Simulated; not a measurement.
An input:

```yaml
crystal:
  lattice:
    - [3.0466353657, 0.0, 0.0]
    - [-1.5233176828, 2.6384636227, 0.0]
    - [0.0, 0.0, 4.9455111135]
  atoms:
    - { symbol: Mg, position: [0.3333333333, 0.6666666667, 0.25] }
    - { symbol: Mg, position: [0.6666666667, 0.3333333333, 0.75] }
hamiltonian:
  xc: lda
  pseudopotentials:
    kind: paw
    paw:
      Mg: "pseudopotentials/Mg.paw"
basis:
  ecutwfc: 420
  fft_grid_basis: typed
kpoints:
  mp_grid: { grid: [19, 19, 10], shift: [0, 0, 0] }
magnetization:
  spin_polarized: false
scf:
  occupations: { method: fermi_dirac, width: 0.1 }
output:
  stress: true
```

Terminal output

```
Warning: the record states the generating functional pbe (its physics header spells it `PBE`), which answers neither for hamiltonian.xc's functional nor for the lda family's — results may be inconsistent (PPs are generated against a specific XC)
Engine: dft, aarch64-unknown-linux-gnu
Pseudopotentials: kind: paw
Pseudopotential: Mg, paw, valence charge 10, recommended cutoff 420 eV (normal) 
Functional definition: SPW92
  exchange = slater_x
  correlation = pw_c
Crystal: 2 atoms, lattice volume = 39.754 Å³
Basis set: ecut = 420 eV, 785 PW (Γ)
Bands: 14, of which v1, the nominal top of the filled ones, is band 10 counted from 1 (9 counted from 0)
Symmetry: 24 space group operations
Space group: P63/mmc (ITA 194), of the structure as read, at distance tolerance 3.4e-5 Å
k-points: 240 of 3610
Non-local potential: Mg, projectors of the file, l = 0: 3, l = 1: 2, l = 2: 1
PAW form: soft (Blöchl's): semilocal exchange-correlation on the pseudo side does not see the compensation charge
PAW frozen core: Mg, regenerated for the run's functional, and the local potential with it (the file was generated under x = pbe(κ = 0.804, μ = 0.2195149727645171), c = pbe(β = 0.06672455060314922))
PAW one-centre angular grid: Mg, 110 points (default); XC on 64 Gauss nodes
Initial density: superposition of atomic densities (neutral atoms: chi_scale 0, normalization atom), corrected by the library's trained network
Initial wavefunctions: pseudopotential atomic-orbital guess
Functional: x = slater, c = lda
SCF iter   1: F=—  HF=-3803.185632 eV  |F-HF|=—  |Δ(HF+E_count)|=         —  Δρ=6.53e-3  dr2=5.62e-3  ethr=1.77e-3  ⟨swp⟩=5.0  Hψ=17098  notcnv=0
SCF iter   2: F=—  HF=-3803.177193 eV  |F-HF|=—  |Δ(HF+E_count)|=   8.44e-3  Δρ=2.84e-3  dr2=1.25e-3  ethr=2.81e-5  ⟨swp⟩=2.4  Hψ=7599  notcnv=0
SCF iter   3: F=—  HF=-3803.176452 eV  |F-HF|=—  |Δ(HF+E_count)|=   7.41e-4  Δρ=3.16e-4  dr2=3.34e-5  ethr=6.23e-6  ⟨swp⟩=2.0  Hψ=5678  notcnv=0
SCF iter   4: F=—  HF=-3803.176457 eV  |F-HF|=—  |Δ(HF+E_count)|=   5.52e-6  Δρ=1.74e-4  dr2=3.74e-6  ethr=1.67e-7  ⟨swp⟩=2.0  Hψ=5651  notcnv=0
SCF iter   5: F=—  HF=-3803.176452 eV  |F-HF|=—  |Δ(HF+E_count)|=   4.81e-6  Δρ=3.60e-5  dr2=1.59e-7  ethr=1.87e-8  ⟨swp⟩=2.0  Hψ=5654  notcnv=0
SCF iter   6: F=-3803.176452 eV  HF=-3803.176452 eV  |F-HF|=2.88e-9  |Δ(HF+E_count)|=   1.91e-7  Δρ=3.30e-6  dr2=1.40e-9  ethr=5.00e-10  ⟨swp⟩=4.0  Hψ=9665  notcnv=0
SCF 1 converged in 6 iterations: F = -3803.176452 eV  dr2 = 1.40e-9
SCF converged after 6 iterations
Free energy (F): -3803.176452 eV
Harris-Foulkes:  -3803.176452 eV  (|F-HF|=2.88e-9)
Internal energy: -3803.149641 eV  (E = F + TS)
E sigma→0 (E₀):  -3803.163047 eV
Entropy (-TS):   -0.026811 eV (-13.406 meV/atom)
Fermi energy:    6.707953 eV
--- Per-component energies (eV) ---
  E_band       = -689.104617
  E_kinetic    = 152.439465
  E_local      = -3124.827930  (includes V_loc(G=0)·N_el)
  E_nonlocal   = 193.265797
  E_hartree    = 1110.639583
  E_xc         = -57.617311
  E_vxc        = -74.913304  (∫ρ·V_xc dr)
  E_paw        = -542.073692  (= ΣΔE_a)
  E_vpaw       = -56.349951  (= ΣTr[D̂ρ^β])
  E_aug_tail   = 0.000001  (compensation charges beyond the density's cutoff)
  E_ewald      = -1535.276514
  E_core_change = 0.300959  (= ΣΔE_core)
  E_smearing   = -0.026811  (= −TS)
  E_closure    = 0.000000  (closes the sum)
  Σ components = -3803.176452   (vs F -3803.176452, Δ=0.00e0)
--- Stress (GPa, compression-positive) ---
        4.029630      -0.000000       0.000000
        0.000000       4.029630       0.000000
        0.000000       0.000000       3.918844
  P = ⅓ Tr σ = 3.9927 GPa (39.927 kbar)
```

Cost: a run of the calculation behind this (2 atoms in its input) needed 2.5 s (wall time) on 4 threads (processor not recorded). The program was a development build.
